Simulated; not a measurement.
# CuCl: response at fixed volumes, part 4 of 4

The task, for CuCl: find the volume at zero pressure and see how it responds at chosen volumes.

DFT r2SCAN+D3(BJ), scalar-relativistic, plane waves, PAW. Earlier steps stand in the parts before.

**10. Elastic constants at 0.950 V0**

The input, input.yaml:

```yaml
crystal:
  lattice:
    - [0.0, 2.6121, 2.6121]
    - [2.6121, 0.0, 2.6121]
    - [2.6121, 2.6121, 0.0]
  atoms:
    - { symbol: Cu, position: [0.0, 0.0, 0.0] }
    - { symbol: Cl, position: [0.25, 0.25, 0.25] }
basis:
  ecutwfc: 500
kpoints:
  mp_grid: { grid: [10, 10, 10] }
hamiltonian:
  xc: r2scan
  dispersion: d3bj
scf:
  occupations: { method: fixed }
output:
  forces: true
  stress: true
  eigenvalues: true
  polarization: {}
elastic:
  mode: relaxed_ion
  stencil: two_point
```

Command:

```
$ dft run input.yaml --threads 1 --pin off --max-ram 2560MiB --backend cpu --events-out ev --progress --plain --runs-dir out
```

Standard output:

```text
Warning: the engine holds no damping parameters fitted to this dispersion correction and functional, so the run takes those fitted to r2scan beside the three-body term, which d3bj leaves out (hamiltonian.dispersion, under Limitations)
Warning: RAYON_NUM_THREADS=1 ignored (pool sized by the plan → 1); use --threads N
Engine: dft, aarch64-unknown-linux-gnu
Pseudopotentials: kind: paw
Pseudopotential: Cu, paw, valence charge 19, recommended cutoff 500 eV (meta_gga), Cu.paw
Pseudopotential: Cl, paw, valence charge 7, recommended cutoff 500 eV (meta_gga), Cl.paw
Functional definition: r2SCAN
  parameter k0 = 0.174
  parameter k1 = 0.065
  parameter a1 = 4.9479
  exchange = r2scan_x(k0 = k0, k1 = k1, a1 = a1)
  correlation = r2scan_c
Crystal: 2 atoms, lattice volume = 35.645 Å³
Basis set: ecut = 500 eV, 893 PW (Γ), exchange–correlation on 108×108×108 points (64 copies of the dense FFT grid, shifted against one another)
Bands: 17, of which v1, the nominal top of the filled ones, is band 13 counted from 1 (12 counted from 0)
Symmetry: 24 space group operations
Space group: F-43m (ITA 216), of the structure as read, at distance tolerance 3.3e-5 Å
k-points: 47 of 1000 (time reversal used)
Non-local potential: Cu, projectors of the file, l = 0: 3, l = 1: 2, l = 2: 3, l = 3: 1
Non-local potential: Cl, projectors of the file, l = 0: 2, l = 1: 2, l = 2: 2
PAW form: soft (Blöchl's): semilocal exchange-correlation on the pseudo side does not see the compensation charge
PAW frozen core: Cu, regenerated for the run's functional (the file was generated under x = pbe(κ = 0.804, μ = 0.2195149727645171), c = pbe(β = 0.06672455060314922))
PAW frozen core: Cl, regenerated for the run's functional (the file was generated under x = pbe(κ = 0.804, μ = 0.2195149727645171), c = pbe(β = 0.06672455060314922))
PAW one-centre angular grid: Cu, 590 points (default); XC on 160 Gauss nodes
PAW one-centre angular grid: Cl, 302 points (default); XC on 160 Gauss nodes
Initial density: superposition of atomic densities (neutral atoms: chi_scale 0, normalization atom), corrected by the library's trained network
Initial wavefunctions: pseudopotential atomic-orbital guess
Functional: x = r2scan, c = r2scan; τ floored in thin density (d = 2e-4 eV/Å³)
SCF iter   1: F=—  HF=-7716.133272 eV  |F-HF|=—  |Δ(HF+E_count)|=         —  Δρ=2.56e-2  dr2=1.34e-1  dr2_τ=2.87e-3  ethr=1.77e-3  ⟨swp⟩=4.6  Hψ=3630  notcnv=0  defer=77
preconditioner: auto → none  [insulator: Δε(μ)=1.410 eV  Ē_g=11.737 eV  n_scr=14 (ndim 8)  ℏωp=26.4 eV  f_vac=0.111  ε∞_Penn≈6.1]
SCF iter   2: F=—  HF=-7716.164169 eV  |F-HF|=—  |Δ(HF+E_count)|=   3.09e-2  Δρ=2.64e-2  dr2=1.61e-1  dr2_τ=1.73e-3  ethr=5.14e-4  ⟨swp⟩=2.6  Hψ=1864  notcnv=0  defer=86
SCF iter   3: F=—  HF=-7716.118049 eV  |F-HF|=—  |Δ(HF+E_count)|=   4.61e-2  Δρ=2.55e-3  dr2=1.13e-3  dr2_τ=2.20e-5  ethr=5.14e-4  ⟨swp⟩=2.0  Hψ=1375  notcnv=0  defer=88
SCF iter   4: F=—  HF=-7716.118371 eV  |F-HF|=—  |Δ(HF+E_count)|=   3.22e-4  Δρ=1.26e-3  dr2=4.49e-4  dr2_τ=5.07e-5  ethr=4.36e-6  ⟨swp⟩=2.0  Hψ=1455  notcnv=0  defer=91
SCF iter   5: F=—  HF=-7716.118251 eV  |F-HF|=—  |Δ(HF+E_count)|=   1.20e-4  Δρ=4.51e-4  dr2=5.05e-5  dr2_τ=6.05e-7  ethr=1.73e-6  ⟨swp⟩=2.0  Hψ=1228  notcnv=0  defer=92
SCF iter   6: F=—  HF=-7716.118242 eV  |F-HF|=—  |Δ(HF+E_count)|=   8.89e-6  Δρ=2.46e-5  dr2=1.14e-7  dr2_τ=1.89e-8  ethr=1.94e-7  ⟨swp⟩=2.0  Hψ=1050  notcnv=0  defer=6
SCF iter   7: F=—  HF=-7716.118248 eV  |F-HF|=—  |Δ(HF+E_count)|=   6.39e-6  Δρ=3.51e-6  dr2=1.67e-9  dr2_τ=2.73e-10  ethr=4.39e-10  ⟨swp⟩=2.1  Hψ=1260  notcnv=0  defer=2
SCF iter   8: F=—  HF=-7716.118248 eV  |F-HF|=—  |Δ(HF+E_count)|=   2.11e-9  Δρ=3.71e-7  dr2=3.13e-11  dr2_τ=4.53e-12  ethr=6.43e-12  ⟨swp⟩=2.1  Hψ=1253  notcnv=0  defer=2
SCF iter   9: F=—  HF=-7716.118248 eV  |F-HF|=—  |Δ(HF+E_count)|=  5.46e-12  Δρ=2.83e-8  dr2=2.22e-13  dr2_τ=3.31e-14  ethr=1.20e-13 (applied; sched 1.00e-12)  ⟨swp⟩=2.0  Hψ=1130  notcnv=0  defer=2
SCF iter  10: F=-7716.118248 eV  HF=-7716.118248 eV  |F-HF|=1.82e-12  |Δ(HF+E_count)|=    0.00e0  Δρ=1.92e-9  dr2=1.27e-15  dr2_τ=1.58e-16  ethr=1.00e-12  ⟨swp⟩=5.0  Hψ=3432  notcnv=0
SCF 1 converged in 10 iterations: F = -7716.118248 eV  dr2 = 1.27e-15
[... 6 lines left out ...]
SCF 2 converged in 2 iterations: F = -7716.118248 eV  dr2 = 3.51e-17
[... 1 line left out ...]
Symmetry: 8 space group operations
k-points: 102 of 1000 (time reversal used)
[... 13 lines left out ...]
SCF 3 converged in 10 iterations: F = -7716.116502 eV  dr2 = 1.37e-15
NSCF: frozen V_eff on 105 k-points
[... 14 lines left out ...]
SCF 4 converged in 10 iterations: F = -7716.119927 eV  dr2 = 3.15e-15
NSCF: frozen V_eff on 105 k-points
Symmetry: 4 space group operations
k-points: 171 of 1000 (time reversal used)
[... 12 lines left out ...]
SCF 5 converged in 10 iterations: F = -7716.118222 eV  dr2 = 1.28e-14
relax step   1: F+E_penalty+E_count = -7716.11822238 eV  Δ(F+E_penalty+E_count) = +0.000e0 eV  max|allowed force component| = 1.263e-2 eV/Å  Δτ_max = 0.0000 Å  (10 SCF iters, accepted)
[... from here on, the SCF cycles and remarks between the steps are left out, and one step in 2 is shown ...]
relax step   2: F+E_penalty+E_count = -7716.11822869 eV  Δ(F+E_penalty+E_count) = -6.305e-6 eV  max|allowed force component| = 1.084e-2 eV/Å  Δτ_max = 0.0003 Å  (7 SCF iters, accepted)
relax step   1: F+E_penalty+E_count = -7716.11822238 eV  Δ(F+E_penalty+E_count) = +0.000e0 eV  max|allowed force component| = 1.263e-2 eV/Å  Δτ_max = 0.0000 Å  (10 SCF iters, accepted)
relax step   3: F+E_penalty+E_count = -7716.11824631 eV  Δ(F+E_penalty+E_count) = -1.763e-5 eV  max|allowed force component| = 6.542e-8 eV/Å  Δτ_max = 0.0016 Å  (9 SCF iters, accepted)
[... 3 lines left out ...]
SCF 12 converged in 2 iterations: F = -7716.118246 eV  dr2 = 1.22e-14
NSCF: frozen V_eff on 174 k-points
NSCF: frozen V_eff on 50 k-points
SCF converged after 2 iterations
Free energy (F): -7716.118248 eV
Harris-Foulkes:  -7716.118248 eV  (|F-HF|=4.55e-12)
Internal energy: -7716.118248 eV  (E = F + TS)
E sigma→0 (E₀):  -7716.118248 eV
Fermi energy:    8.668520 eV
--- Per-component energies (eV) ---
  E_band       = -518.499720
  E_kinetic    = 463.244741
  E_local      = -5711.542546  (includes V_loc(G=0)·N_el)
  E_nonlocal   = 442.018744
  E_hartree    = 2521.761514
  E_xc         = -186.031138
  E_vxc        = -255.960944  (∫ρ·V_xc dr)
  E_paw        = -2360.181464  (= ΣΔE_a)
  E_vpaw       = -515.049237  (= ΣTr[D̂ρ^β])
  E_aug_tail   = 0.000182  (compensation charges beyond the density's cutoff)
  E_vtau       = 15.266311  (kinetic-family band-sum trace: ∫τ·v_τ [+ j·A + Jᵃ·Aᵃ] dr)
  E_ewald      = -2884.654031
  E_disp       = -0.296736  (pairwise vdW)
  E_core_change = -0.437515  (= ΣΔE_core)
  E_smearing   = -0.000000  (= −TS)
  E_closure    = -0.000000  (closes the sum)
  Σ components = -7716.118248   (vs F -7716.118248, Δ=0.00e0)
--- Forces (eV/Å), atoms counted from 1 ---
  atom   1  Cu    -0.00000000     0.00000000     0.00000000
  atom   2  Cl    -0.00000000     0.00000000     0.00000000
  max |Σ_I F_I| component: 3.15e-16 eV/Å
--- Stress (GPa, compression-positive) ---
        3.851807      -0.000000      -0.000000
        0.000000       3.851807       0.000000
       -0.000000       0.000000       3.851807
  P = ⅓ Tr σ = 3.8518 GPa (38.518 kbar)
--- Band table (eV; the first three rows and the last of 47) ---
  k-point 0: bands = ["-106.4845", "-62.3688", "-62.3688", "-62.3688", "-9.7616", "2.9865", "2.9865", "2.9865", "6.8046", "6.8046", "8.6685", "8.6685", "8.6685", "9.8156", "15.7282", "15.7282", "15.7282"]
  k-point 1: bands = ["-106.4846", "-62.3689", "-62.3688", "-62.3688", "-9.7099", "2.7761", "2.9922", "2.9922", "6.7967", "6.7967", "8.3701", "8.6075", "8.6075", "10.2935", "15.5083", "15.8855", "15.8855"]
  k-point 2: bands = ["-106.4845", "-62.3691", "-62.3689", "-62.3689", "-9.5705", "2.2678", "3.0058", "3.0058", "6.7887", "6.7887", "7.8776", "8.4457", "8.4457", "11.1679", "15.2058", "16.1973", "16.1973"]
  k-point 46: bands = ["-106.4845", "-62.3696", "-62.3693", "-62.3692", "-8.9785", "1.6574", "2.2138", "2.8048", "6.5469", "6.7073", "7.0315", "7.2727", "7.6402", "13.7248", "14.6893", "17.0237", "17.2056"]
--- Elastic constants: 2 strain directions × 2 members + reference (group order 24) ---
  dense FFT box of the reference and of every strained cell: 27×27×27
  strains applied: 11, 23; error gains: componentwise 1.00 (the most a stress slope's error grows in a printed constant), spectral 1.73 (1 for all six strains in a standard setting)
  pairwise dispersion correction: d3bj (s6 = 1.0, s8 = 0.78981345, a1 = 0.49484001, a2_bohr = 5.73083694), with the weights of each atom's references fixed at the reference crystal's, and the forces and stress that the weights' published response gives there kept as a pressure on the atom's counted neighbours (hamiltonian.dispersion)
  C = ∂σ_k/∂η_j (tension-positive GPa; Voigt order 11 22 33 23 13 12):
        82.945     77.350     77.350     -0.000      0.000      0.000
        77.350     82.945     77.350     -0.000     -0.000      0.000
        77.350     77.350     82.945     -0.000      0.000     -0.000
         0.000      0.000      0.000      6.808     -0.000     -0.000
        -0.000     -0.000      0.000      0.000      6.808     -0.000
        -0.000      0.000      0.000      0.000     -0.000      6.808
  reference stress σ⁰ (GPa):     -3.852     -3.852     -3.852     -0.000      0.000      0.000
  C* (energy form; C + prestress term) asymmetry max|C*_kj − C*_jk| = 2.842e-14 GPa — a small one proves nothing (zero by symmetry where the batch's group is 432, −43m or m−3m); a large one is finite-difference/SCF noise where every solve meets its electron count
  moduli (Voigt/Reuss/Hill, GPa): K = 79.21/79.21/79.21   G = 5.20/4.33/4.77   E = 14.02   ν = 0.471
  mechanically stable: yes (min eigenvalue of sym C = 5.59 GPa)
  e, the proper piezoelectric tensor (elastic.mode: relaxed_ion; C/m²; rows x y z; Voigt order 11 22 33 23 13 12):
      -0.00000   -0.00000   -0.00000    0.47869   -0.00000    0.00000
      -0.00000   -0.00000    0.00000    0.00000    0.47869   -0.00000
      -0.00000    0.00000    0.00000    0.00000   -0.00000    0.47869
  ±, each entry's uncertainty from the finite density of the strings (C/m²), an estimate: the size of the correction for it that the entry includes:
       0.00000    0.00000    0.00000    0.00200    0.00000    0.00000
       0.00000    0.00000    0.00000    0.00000    0.00200    0.00000
       0.00000    0.00000    0.00000    0.00000    0.00000    0.00200
  the group's symmetry takes up to 7.5e-9 C/m² out of the measured responses: error of the strings' finite density and of the mesh across them, as far as it breaks the symmetry (raise kpoints.mp_grid and any string_points); the largest step of a string from the reference is 0.014 rad
  strain η (Voigt 11):  stress-route row diagonal C_11 = 82.94 GPa, energy-path curvature d²(F+E_count+ΔE)/dδ²/Ω₀ = 83.14 GPa
         δ    σ_11 (GPa)             F (eV)   n_scf  n_hpsi   n_pw
    -2.000e-3      -4.0183       -7716.1165024      10   44832    934   relax 0 steps, max|allowed force component| 1.39e-17 eV/Å
     2.000e-3      -3.6865       -7716.1199267      10   40843    934   relax 0 steps, max|allowed force component| 2.78e-17 eV/Å
  strain η (Voigt 23):  stress-route row diagonal C_44 = 6.81 GPa, energy-path curvature d²(F+E_count+ΔE)/dδ²/Ω₀ = 8.89 GPa
         δ    σ_23 (GPa)             F (eV)   n_scf  n_hpsi   n_pw
    -2.000e-3      -0.0136       -7716.1182463       2   25538    934   relax 3 steps, max|allowed force component| 4.01e-8 eV/Å
     2.000e-3       0.0136       -7716.1182463       2   25546    934   relax 3 steps, max|allowed force component| 6.54e-8 eV/Å
--- Formal polarisation (Berry phase): one branch of a lattice of values; only differences between neighbouring runs are physical ---
  axis  mesh            electronic          ionic      p = total  spread (rad)  least overlap  resolved gap  δp at fixed H ≤   (phases in cycles; p mod 1; gap in eV; gap and δp judge the states as solved, not the mesh's step, its correction or the SCF's stop)
  b1    10×10×10       -0.00000000     1.75000000     1.75000000      0.124778         0.9362        1.1470           5.7e-6
  b2    10×10×10        0.00000000     1.75000000     1.75000000      0.124778         0.9362        1.1470           5.7e-6
  b3    10×10×10        0.00000000     1.75000000     1.75000000      0.124778         0.9362        1.1470           5.7e-6
  quantum along a1:   0.10363475 e/Å² =   166.041175 µC/cm²
  quantum along a2:   0.10363475 e/Å² =   166.041175 µC/cm²
  quantum along a3:   0.10363475 e/Å² =   166.041175 µC/cm²
  P = (  0.25648292,   0.25648292,   0.25648292) e/Å² = (  410.930942,   410.930942,   410.930942) µC/cm²  (mod the quanta)
```

Wall time 7.9 min (1 thread of Arm Neoverse N1, shared host); peak memory 0.74 GiB.

The cell stands under 3.9 GPa, so these are stress–strain coefficients at that pressure.

Derived from the tensor and the density, 4.612 g/cm³, with v_l = √((B+4G/3)/ρ), v_t = √(G/ρ), v_m = [(2/v_t³+1/v_l³)/3]^(−1/3) and Θ = (ħ/k_B)·v_m·(6π²n/V)^(1/3):

| quantity | value |
| --- | --- |
| bulk modulus B | 79.2 GPa |
| shear modulus G | 4.8 GPa |
| B/G | 16.62 |
| universal anisotropy index | 1.01 |
| sound speeds v_l, v_t | 4307, 1017 m/s |
| Debye temperature Θ | 132 K |

Young's modulus by Cartesian direction:

```csv
direction,E (GPa)
"(1, 0, 0)",8
"(0, 1, 0)",8
"(0, 0, 1)",8
"(1, 1, 0)",15
"(1, 0, 1)",15
"(0, 1, 1)",15
"(1, 1, 1)",20
```

Proper relaxed-ion piezoelectric tensor e (C/m²; columns xx yy zz yz xz xy; signs follow the cell's orientation):

```
x   0.000 0.000 0.000 0.479 0.000 0.000
y   0.000 0.000 0.000 0.000 0.479 0.000
z   0.000 0.000 0.000 0.000 0.000 0.479
```

Strain coefficients d = e·C⁻¹ (pC/N):

```
x    0.0  0.0  0.0 70.3  0.0  0.0
y    0.0  0.0  0.0  0.0 70.3  0.0
z    0.0  0.0  0.0  0.0  0.0 70.3
```

**11. The volumes side by side**

Pressures: 3.9, 0.2 GPa. Modes by rank, without the LO field; the k mesh follows the cell.

|  | 0.950 V0 | 1.000 V0 |
| --- | --- | --- |
| volume (Å³/atom) | 17.82 | 18.76 |
| gap on the mesh (eV) | 1.15 | 1.02 |
| ε∞, mean | 4.62 | 4.53 |
| ε0, mean | 6.0 | 6.5 |
| mode 1 (cm⁻¹) | 200 | 170 |
| C11 (GPa) | 83 | 68 |
| C12 (GPa) | 77 | 59 |
| C44 (GPa) | 7 | 12 |
| B, Voigt (GPa) | 79 | 62 |

**12. What came out**

This closing draws on all 4 parts.

| quantity | value |
| --- | --- |
| reference volume V0, last point of the coarse search | 18.76 Å³/atom at 0.3 GPa |
| pressure, gap at 1.000 V0 | 0.2 GPa, 1.02 eV |
| optical modes at Γ (without the LO field) at 1.000 V0 | 170 cm⁻¹ |
| ε∞, principal values at 1.000 V0 | 4.53 |
| ε0 with the ions free at 1.000 V0 | 6.5 |
| mean Born charges at 1.000 V0 | Cu +1.00, Cl -1.00 e |
| LO modes for q along x at 1.000 V0 | 204 cm⁻¹ |
| C11, C12, C44 (relaxed-ion at 1.000 V0) | 68, 59, 12 GPa |
| B, G, E (Hill) (relaxed-ion at 1.000 V0) | 62, 8, 23 GPa |
| Poisson ratio (relaxed-ion at 1.000 V0) | 0.44 |
| Debye temperature at 1.000 V0 | 173 K |
| largest piezoelectric component e, in size (relaxed-ion at 1.000 V0) | 0.47 C/m² |
| pressure, gap at 0.950 V0 | 3.9 GPa, 1.15 eV |
| optical modes at Γ (without the LO field) at 0.950 V0 | 200 cm⁻¹ |
| ε∞, principal values at 0.950 V0 | 4.62 |
| ε0 with the ions free at 0.950 V0 | 6.0 |
| mean Born charges at 0.950 V0 | Cu +0.94, Cl -0.94 e |
| LO modes for q along x at 0.950 V0 | 227 cm⁻¹ |
| C11, C12, C44 (relaxed-ion at 0.950 V0) | 83, 77, 7 GPa |
| B, G, E (Hill) (relaxed-ion at 0.950 V0) | 79, 5, 14 GPa |
| Poisson ratio (relaxed-ion at 0.950 V0) | 0.47 |
| Debye temperature at 0.950 V0 | 132 K |

All optical modes at Γ at 1.000 V0 are real, so no distortion that keeps the cell lowers the energy to second order; that says nothing of other wave vectors. The ions give 31 % of the static dielectric constant at 1.000 V0. It is stable against strain at 1.000 V0: the least eigenvalue of C is 9 GPa. By Pugh's rule of thumb B/G = 7.65 (over 1.75) points to a ductile solid (a rule drawn from metals; insulators like this are brittle in practice); Young's modulus ranges from about 14 to 33 GPa with direction. All optical modes at Γ at 0.950 V0 are real. Of the static screening at 0.950 V0, 23 % comes from the ions' motion. It is stable against strain at 0.950 V0: the least eigenvalue of C is 6 GPa. B/G = 16.62 lies over 1.75, which by Pugh's rule of thumb suggests ductile behaviour (a rule drawn from metals; insulators like this are brittle in practice); Young's modulus ranges from about 8 to 20 GPa with direction. From the smallest to the largest volume the highest mode goes from 200 to 170 cm⁻¹ and the lowest from 200 to 170 cm⁻¹.

These are semilocal Kohn-Sham gaps, which aren't the measured quantity. Such gaps usually fall short of the measured ones.
